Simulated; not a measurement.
An input (plane waves, PAW) for PtS-type ThS that has something wrong with it:

```yaml
crystal:
  lattice:
    - [4.2772452871, 0.0, 0.0]
    - [0.0, 4.2772452871, 0.0]
    - [0.0, 0.0, 6.7580578071]
  atoms:
    - { symbol: Th, position: [0.0, 0.5, 0.0] }
    - { symbol: Th, position: [0.5, 0.0, 0.5] }
    - { symbol: S, position: [0.0, 0.0, 0.25] }
    - { symbol: S, position: [0.0, 0.0, 0.75] }
basis:
  ecutwfc: 420
  ecutrho_ratio: 4
kpoints:
  mp_grid: { grid: [8, 8, 6] }
hamiltonian:
  xc: lda+u
scf:
  occupations: { method: gaussian, width: 0.05 }
  max_iter: 60
output:
  forces: true
  stress: true
```

Launched as:
```sh
dft run input.yaml --threads 4 --pin off --max-ram 4096MiB --backend cpu --events-out ev --progress --plain --runs-dir out
```

What is wrong with it?

An unknown functional. Against the sound input: hamiltonian.xc: "pbesol" → "lda+u" (the cap on iterations is only a precaution).

What the program printed:

```
Error: YAML parse error: error: line 17 column 7: hamiltonian.xc: unknown variant `lda+u`, expected one of `lda`, `lda-pw`, `pw92`, `pbe`, `pbesol`, `rpbe`, `revpbe`, `blyp`, `pbe0`, `revpbe0`, `b3lyp`, `b3lyp5`, `hse06`, `wpbeh`, `hiss`, `lc_wpbe`, `cam_b3lyp`, `hf`, `r2scan`, `r2scanh`, `r2scan0`, `r2scan50`
  --> <input>:17:7
   |
```

The input was refused before any iteration.  The run before the change (PBEsol, 420 eV, 8×8×6 mesh) gave:

```tsv
run	P (GPa)	gap on the mesh (eV)	cell moment (μB)	largest force component (eV/Å)
sound	0.0	metal	–	0.000
```

The start was a prototype's sites filled with these elements. The Crystallography Open Database lists the compound in space group Fm-3m (rock salt), so this is a trial structure.
